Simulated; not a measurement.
Relaxed free-standing sheet of LaBrCl:

```xyz
3
Lattice="3.9908 0.0000 0.0000 -1.9954 3.4561 0.0000 0.0000 0.0000 32.0000" Properties=species:S:1:pos:R:3 pbc="T T F"
La    0.0000    0.0000   16.0665
Cl    0.0000    2.3041   17.8230
Br    1.9954    1.1520   14.1105
```

The calculation used DFT PBE+D3(BJ), scalar-relativistic, plane waves, PAW. Cutoff 420 eV; k points 12×12×1 on the computed 3-atom cell (Γ-centred); Gaussian smearing, width 0.10 eV; no spin polarisation. No periodic images along c.

For the sheet, the band gap on the sampled k points is none (metal). The work function is 4.04 eV (top face), 3.99 eV (bottom face). The bader charges (e) is La1 1.51, Cl2 -0.78, Br3 -0.73.

Spin-orbit coupling is left out, which matters for the bands of heavy elements. Spin polarisation was left out, and a magnetic state may lie lower. Empty f levels come out too low without a Hubbard U and can form the conduction band's edge or flat bands above it. The sheet is a generated trial structure of the 1T type, which may not exist.

The PBE+D3(BJ) single point behind this (3 atoms in its input) took 24 s on 4 threads of Arm Neoverse V1, with a peak memory of 0.8 GiB. The host was shared, so the time is rough. The program was a development build.
